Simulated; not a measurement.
All numbers below come from an electronic-structure code, DFT PBE, scalar-relativistic, plane waves, PAW. All cells share a 420 eV cutoff and Γ-centred k meshes spaced at most about 0.3 Å⁻¹ (about 0.25 or finer for metals, 2π included). No spin polarisation.

All energies are static (0 K, no zero-point motion).

Compare these two cells of GeI, each relaxed at this level.

A.

```
Ge I
1.0
     3.85378    0.00000    0.00000
    -1.92689    3.33747    0.00000
     0.00000    0.00000    4.56620
Ge I
1 1
Cartesian
  0.0000 0.0000 2.2831
  1.9269 1.1125 0.0000
```

B.

```
Ge I
1.0
     2.22160   -6.53661    0.00000
     2.22160    6.53661    0.00000
     0.00000    0.00000    5.47836
Ge I
2 2
Cartesian
  2.2216 -6.3820 4.1088
  2.2216 6.3820 1.3696
  2.2216 -1.6313 4.1088
  2.2216 1.6313 1.3696
```

Problem. Which is lower in energy, and by how much?

Solution. B is lower, by 0.30 eV/atom. A has the tungsten carbide type, space group P-6m2 (No. 187), 29.4 Å³/atom and no gap on its mesh; B has space group Cmcm (No. 63), 39.8 Å³/atom and no gap. Counting I atoms around Ge (those within 1.25 times the shortest such distance or 1.15 times the sum of covalent radii; the shortest distance is added where it is long for a bond), A has Ge 6 from 3.2 Å and B has Ge 2. Both come from invented guesses.

Weakly bound directions are ill-defined at this level, which has no dispersion term (Cmcm), and this can change margins and order among such cells. Spin–orbit coupling, which can matter for I, is left out. In P-6m2 an odd number of electrons in the primitive cell allows no gap without spin; a larger cell or a magnetic state could open one. Cells relaxed within their symmetry can be saddle points.
